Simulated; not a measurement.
# InGa3N4: the band gap up the ladder of functionals

The task here is to estimate one member of a computed series from the others.

Program: an electronic-structure code. PAW datasets, plane waves. These are computed values for a spin-unpolarised cell that may be hypothetical; none is a measurement.

**The structure to begin with**

The cell was relaxed beforehand with r2SCAN.

Space group I-42m (No. 121), tetragonal; conventional cell a = 4.629 Å, c = 9.201 Å, 12.32 Å³ an atom. Near Ga stand 4 N at 1.97 Å; near N stand 3 Ga at 1.95–1.97 Å and 1 In at 2.14 Å; near Ga stand 4 N at 1.95 Å; near In stand 4 N at 2.14 Å.

Structure file:

Space group I-42m (No. 121). a = 4.629 Å, b = 4.629 Å, c = 9.201 Å, α = 90.00°, β = 90.00°, γ = 90.00°
```json
{"atom": "Ga", "site": "4d", "symmetry": "-4..", "x": "0.0000", "y": "0.5000", "z": "0.2500"}
{"atom": "N", "site": "8i", "symmetry": "..m", "x": "0.2322", "y": "0.7678", "z": "0.3675"}
{"atom": "Ga", "site": "2b", "symmetry": "-42m", "x": "0.5000", "y": "0.5000", "z": "0.0000"}
{"atom": "In", "site": "2a", "symmetry": "-42m", "x": "0.0000", "y": "0.0000", "z": "0.0000"}
```

The first run:

Input file input.yaml:

```yaml
crystal:
  lattice:
    - [-2.3146268659, 2.3146268659, 4.6006013586]
    - [2.3146268659, -2.3146268659, 4.6006013586]
    - [2.3146268659, 2.3146268659, -4.6006013586]
  atoms:
    - { symbol: Ga, position: [0.75, 0.25, 0.5] }
    - { symbol: "N", position: [0.135361689, 0.5996843389, 0.0] }
    - { symbol: Ga, position: [0.5, 0.5, 0.0] }
    - { symbol: "N", position: [0.864638311, 0.864638311, 0.46432265] }
    - { symbol: Ga, position: [0.25, 0.75, 0.5] }
    - { symbol: "N", position: [0.5996843389, 0.135361689, 0.0] }
    - { symbol: In, position: [0.0, 0.0, 0.0] }
    - { symbol: "N", position: [0.4003156611, 0.4003156611, 0.53567735] }
kpoints:
  mp_grid: { grid: [8, 8, 8] }
  band_path:
    path:
      - [[0.0, 0.0, 0.0], [1.205635709667e-17, -1.205635709667e-17, 0.5], [0.25, 0.25, 0.25], [2.612546117439e-18, 0.5, -2.612546117439e-18], [0.0, 0.0, 0.0], [0.5, 0.5, -0.5], [0.3132809195463, 0.6867190804537, -0.3132809195463]]
      - [[-0.3132809195463, 0.3132809195463, 0.3132809195463], [0.0, 0.0, 0.0]]
      - [[1.205635709667e-17, -1.205635709667e-17, 0.5], [-0.1265618390927, 0.1265618390927, 0.5]]
      - [[0.5, 0.5, -0.1265618390927], [0.5, 0.5, -0.5]]
    npoints: 10
hamiltonian:
  xc: pbe
scf:
  occupations: { method: fermi_dirac, width: 0.02 }
  n_extra_bands: 6
output:
  forces: true
  stress: true
  eigenvalues: true
```

The run is started by

```
$ dft run input.yaml --threads 4 --pin off --max-ram 6451MiB --backend cpu --events-out ev --progress --plain --runs-dir out
```

Among the steps run: Band structure with PBE; Single point with r2SCAN; HSE06; Single point with PBE+SOC; PBE0 at the same geometry.

One of the session's tables, all rows but one given; the rest of the session is left out.

| level | gap (eV) |
| --- | --- |
| PBE | 1.01 |
| r2SCAN | ? |
| HSE06 | 2.15 |
| PBE+SOC | 1.01 |
| PBE0 | 2.82 |

Estimate the missing values for r2SCAN.

As computed: gap (eV): 1.37. In the column «gap (eV)» it lies between PBE+SOC (1.01) and HSE06 (2.15).

Meshes: PBE 8×8×8, r2SCAN 8×8×8, HSE06 4×4×4, PBE+SOC 8×8×8, PBE0 4×4×4

PBE reaches 47 % of the HSE06 value, and r2SCAN 64 %. PBE0 lies 0.67 eV above HSE06, which differs from it by screening the long-range exchange.

Limits of these values: Warnings in the runs' records: stress scf threshold loose, stress exchange threshold loose.

Timing: 5 timed runs behind this (inputs of 8 atoms) took 15 s to 1.8 min of wall time each (median 74 s), on 4 threads of Arm Neoverse V1. For example: PBE band structure, 15 s; r2SCAN single point, 24 s; PBE0 single point, 1.8 min; HSE06 single point, 1.8 min. This isn't a like-for-like benchmark. The hosts were shared, and the program was a development build.
